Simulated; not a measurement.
# Single run: ZrSn2

Input:

```yaml
crystal:
  lattice:
    - [2.733607, 4.734743, 0.0]
    - [-2.733607, 4.734743, 0.0]
    - [0.0, 0.0, 7.465399]
  atoms:
    - { symbol: Zr, position: [0.5, 0.5, 0.5] }
    - { symbol: Zr, position: [0.5, 0.0, 0.83333] }
    - { symbol: Zr, position: [0.0, 0.5, 0.16667] }
    - { symbol: Sn, position: [0.16667, 0.16667, 0.5] }
    - { symbol: Sn, position: [0.83333, 0.33334, 0.83333] }
    - { symbol: Sn, position: [0.66666, 0.16667, 0.16667] }
    - { symbol: Sn, position: [0.83333, 0.83333, 0.5] }
    - { symbol: Sn, position: [0.16667, 0.66666, 0.83333] }
    - { symbol: Sn, position: [0.33334, 0.83333, 0.16667] }
  symmetry: { tolerance: 0.0003 }
kpoints:
  mp_grid: { grid: [4, 4, 3], shift: [0, 0, 0] }
magnetization:
  spin_polarized: false
scf:
  occupations: { method: gaussian, width: 0.1279 }
  initial_density: { chi_scale: 0.3 }
hamiltonian:
  pseudopotentials: { kind: paw }
  xc: pbe
basis:
  ecutwfc: 420
output:
  forces: true
  stress: true
  eigenvalues: true
```

Launch command:

```bash
dft run input.yaml --threads 1 --pin off --max-ram 2560MiB --backend cpu --events-out ev --progress --plain --runs-dir out
```

Origin of the cell: a known structure type with other elements, at an estimated volume, so it need not be a known compound.

Output (shortened):

```
SCF iter   1: F=—  HF=-48724.452038 eV  Δρ=1.43e-1  dr2=1.23e2
SCF iter   2: F=—  HF=-48708.158020 eV  Δρ=7.62e-2  dr2=3.73e1  defer=33
SCF iter   3: F=—  HF=-48700.704604 eV  Δρ=1.69e-2  dr2=1.85e0  defer=35
SCF iter   4: F=—  HF=-48700.271682 eV  Δρ=2.76e-3  dr2=3.09e-2  defer=35
SCF iter   5: F=—  HF=-48700.269676 eV  Δρ=7.91e-4  dr2=1.18e-3  defer=35
SCF iter   6: F=—  HF=-48700.269657 eV  Δρ=1.57e-4  dr2=6.26e-5  defer=35
SCF iter   7: F=—  HF=-48700.269647 eV  Δρ=4.04e-5  dr2=2.62e-6  defer=35
SCF iter   8: F=—  HF=-48700.269646 eV  Δρ=1.15e-5  dr2=3.42e-7  defer=35
SCF iter   9: F=-48700.269646 eV  HF=-48700.269646 eV  Δρ=2.59e-6  dr2=1.41e-8
SCF 1 converged in 9 iterations: F = -48700.269646 eV  dr2 = 1.41e-8
SCF converged after 9 iterations
Free energy (F): -48700.269646 eV
Harris-Foulkes:  -48700.269646 eV  (|F-HF|=2.43e-9)
Internal energy: -48700.236919 eV  (E = F + TS)
E sigma→0 (E₀):  -48700.253282 eV
Entropy (-TS):   -0.032727 eV (-3.636 meV/atom)
Fermi energy:    14.436248 eV
--- Per-component energies (eV) ---
  E_band       = -433.073202
  E_kinetic    = 2139.706329
  E_local      = -5795.772118  (includes V_loc(G=0)·N_el)
  E_nonlocal   = 49.111769
  E_hartree    = 3362.722873
  E_xc         = -2787.844379
  E_vxc        = -1160.794479  (∫ρ·V_xc dr)
  E_paw        = -33691.557957  (= ΣΔE_a)
  E_vpaw       = -2390.769913  (= ΣTr[D̂ρ^β])
  E_aug_tail   = 0.000071  (compensation charges beyond the density's cutoff)
  E_ewald      = -11976.603508
  E_smearing   = -0.032727  (= −TS)
  Σ components = -48700.269646   (vs F -48700.269646, Δ=0.00e0)
--- Forces (eV/Å), atoms counted from 1 ---
  atom   1  Zr     0.000000     0.000000     0.000000
  atom   2  Zr     0.000000     0.000000    -0.000000
  atom   3  Zr    -0.000000    -0.000000    -0.000000
  atom   4  Sn     0.000000     0.118405     0.000000
  atom   5  Sn    -0.102541     0.059202    -0.000000
  atom   6  Sn    -0.102541    -0.059202    -0.000000
  atom   7  Sn     0.000000    -0.118405     0.000000
  atom   8  Sn     0.102541    -0.059202    -0.000000
  atom   9  Sn     0.102541     0.059202    -0.000000
  max |Σ_I F_I| component: 5.55e-17 eV/Å
--- Stress (GPa, compression-positive) ---
        6.435394      -0.000000       0.000000
       -0.000000       6.435394       0.000000
       -0.000000       0.000000      11.122503
  P = ⅓ Tr σ = 7.9978 GPa (79.978 kbar)
```

Caveats: no moments, though an odd count or open d shells may carry them; the k mesh is coarse if the cell is a metal.

It ran for 14 s on 1 thread of Arm Neoverse V1 (shared host), peak memory 0.42 GiB, from the program's own first density.
